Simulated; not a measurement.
Input and command of a plane-wave DFT calculation:

```yaml
crystal:
  lattice:
    - [3.626, 0.0, 0.0]
    - [0.0, 3.626, 0.0]
    - [0.0, 0.0, 3.626]
  atoms:
    - { symbol: Mg, position: [0.0, 0.0, 0.0] }
    - { symbol: Te, position: [0.5, 0.5, 0.5] }
basis:
  ecutwfc: 420
kpoints:
  mp_grid: { grid: [12, 12, 12] }
hamiltonian:
  xc: lda
scf:
  occupations: { method: fermi_dirac, width: 0.15 }
output:
  forces: true
  stress: true
  eigenvalues: true
```

```bash
dft run input.yaml --threads 1 --pin off --max-ram 1228MiB --backend cpu --events-out ev --progress --plain --runs-dir out
```

Processor: Intel(R) Xeon(R) 6975P-C (Granite Rapids), 1 thread, on a host shared with other jobs.

Task: How long does it run, and how much memory does it take?

Result: About 1.8 s on 1 thread of Intel(R) Xeon(R) 6975P-C (Granite Rapids) (shared host), peak memory 0.4 GiB. It solves 17 bands at 84 k points (the mesh reduced by the symmetry that the task leaves, which can be less than the crystal's) with about 925 plane waves, in 7 SCF iterations.
